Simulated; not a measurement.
An input:

```yaml
crystal:
  lattice:
    - [5.6080453666, 0.0, 0.0]
    - [0.0, 5.6080453666, 0.0]
    - [0.0, 0.0, 5.6080453666]
  atoms:
    - { symbol: Zr, position: [0.0, 1.0, 1.0] }
    - { symbol: Zr, position: [0.5, 0.5, 0.5] }
    - { symbol: Zr, position: [0.25, 0.0, 0.5] }
    - { symbol: Zr, position: [0.75, 1.0, 0.5] }
    - { symbol: Zr, position: [0.5, 0.25, 0.0] }
    - { symbol: Zr, position: [0.5, 0.75, 1.0] }
    - { symbol: Zr, position: [0.0, 0.5, 0.25] }
    - { symbol: Zr, position: [0.0, 0.5, 0.75] }
hamiltonian:
  xc: pbesol
  pseudopotentials:
    kind: paw
    paw:
      Zr: "pseudopotentials/Zr.paw"
basis:
  ecutwfc: 420
  fft_grid_basis: typed
kpoints:
  mp_grid: { grid: [6, 6, 6], shift: [0, 0, 0] }
magnetization:
  spin_polarized: false
scf:
  occupations: { method: fermi_dirac, width: 0.1 }
```

Terminal output

```
Warning: the record states the generating functional pbe (its physics header spells it `PBE`), which answers neither for hamiltonian.xc's functional nor for the pbesol family's — results may be inconsistent (PPs are generated against a specific XC)
Engine: dft, aarch64-unknown-linux-gnu
Pseudopotentials: kind: paw
Pseudopotential: Zr, paw, valence charge 12, recommended cutoff 420 eV (normal) 
Functional definition: PBEsol
  exchange = pbesol_x
  correlation = pbesol_c
Crystal: 8 atoms, lattice volume = 176.374 Å³
Basis set: ecut = 420 eV, 3407 PW (Γ)
Bands: 58, of which v1, the nominal top of the filled ones, is band 48 counted from 1 (47 counted from 0)
Symmetry: 48 space group operations
Space group: Pm-3n (ITA 223), of the structure as read, at distance tolerance 5.6e-5 Å
k-points: 20 of 216
Non-local potential: Zr, projectors of the file, l = 0: 3, l = 1: 2, l = 2: 2, l = 3: 2
PAW form: soft (Blöchl's): semilocal exchange-correlation on the pseudo side does not see the compensation charge
PAW frozen core: Zr, regenerated for the run's functional, and the local potential with it (the file was generated under x = pbe(κ = 0.804, μ = 0.2195149727645171), c = pbe(β = 0.06672455060314922))
PAW one-centre angular grid: Zr, 590 points (default); XC on 64 Gauss nodes
Initial density: superposition of atomic densities (neutral atoms: chi_scale 0, normalization atom), corrected by the library's trained network
Initial wavefunctions: pseudopotential atomic-orbital guess
Functional: x = pbesol(κ = 0.804, μ = 0.12345679012345678), c = pbesol(β = 0.046)
SCF iter   1: F=—  HF=-33028.396157 eV  |F-HF|=—  |Δ(HF+E_count)|=         —  Δρ=4.75e-3  dr2=4.72e-2  ethr=1.77e-3  ⟨swp⟩=5.3  Hψ=4404  notcnv=0
SCF iter   2: F=—  HF=-33028.390910 eV  |F-HF|=—  |Δ(HF+E_count)|=   5.25e-3  Δρ=2.49e-3  dr2=9.08e-3  ethr=4.92e-5  ⟨swp⟩=1.8  Hψ=1422  notcnv=0
SCF iter   3: F=—  HF=-33028.390105 eV  |F-HF|=—  |Δ(HF+E_count)|=   8.05e-4  Δρ=1.03e-3  dr2=1.93e-3  ethr=9.46e-6  ⟨swp⟩=1.2  Hψ=1165  notcnv=0
SCF iter   4: F=—  HF=-33028.389880 eV  |F-HF|=—  |Δ(HF+E_count)|=   2.25e-4  Δρ=1.37e-4  dr2=2.97e-5  ethr=2.02e-6  ⟨swp⟩=2.0  Hψ=1439  notcnv=0
SCF iter   5: F=—  HF=-33028.389871 eV  |F-HF|=—  |Δ(HF+E_count)|=   8.60e-6  Δρ=2.66e-5  dr2=7.16e-7  ethr=3.09e-8  ⟨swp⟩=2.1  Hψ=2062  notcnv=0
SCF iter   6: F=-33028.389871 eV  HF=-33028.389871 eV  |F-HF|=8.73e-11  |Δ(HF+E_count)|=   9.60e-8  Δρ=3.80e-6  dr2=1.69e-8  ethr=1.04e-10  ⟨swp⟩=2.0  Hψ=2230  notcnv=0
SCF 1 converged in 6 iterations: F = -33028.389871 eV  dr2 = 1.69e-8
SCF converged after 6 iterations
Free energy (F): -33028.389871 eV
Harris-Foulkes:  -33028.389871 eV  (|F-HF|=8.73e-11)
Internal energy: -33027.934127 eV  (E = F + TS)
E sigma→0 (E₀):  -33028.161999 eV
Entropy (-TS):   -0.455744 eV (-56.968 meV/atom)
Fermi energy:    14.369217 eV
--- Per-component energies (eV) ---
  E_band       = -686.767064
  E_kinetic    = 2674.893344
  E_local      = -4865.443601  (includes V_loc(G=0)·N_el)
  E_nonlocal   = 663.147768
  E_hartree    = 1511.355079
  E_xc         = -1285.341303
  E_vxc        = -1525.213566  (∫ρ·V_xc dr)
  E_paw        = -23203.831740  (= ΣΔE_a)
  E_vpaw       = -656.860947  (= ΣTr[D̂ρ^β])
  E_aug_tail   = 0.000193  (compensation charges beyond the density's cutoff)
  E_ewald      = -8524.039632
  E_core_change = 1.325764  (= ΣΔE_core)
  E_smearing   = -0.455744  (= −TS)
  E_closure    = -0.000000  (closes the sum)
  Σ components = -33028.389871   (vs F -33028.389871, Δ=0.00e0)
```

Launched by

```sh
dft run input.yaml --threads 4 --pin off --max-ram 8192MiB --backend cpu --events-out ev --progress --plain --runs-dir out
```

On 4 threads of Arm Neoverse V1 (shared host) this took about 2.8 s of wall time and 10 s of CPU time, with 0.61 GiB at the peak.
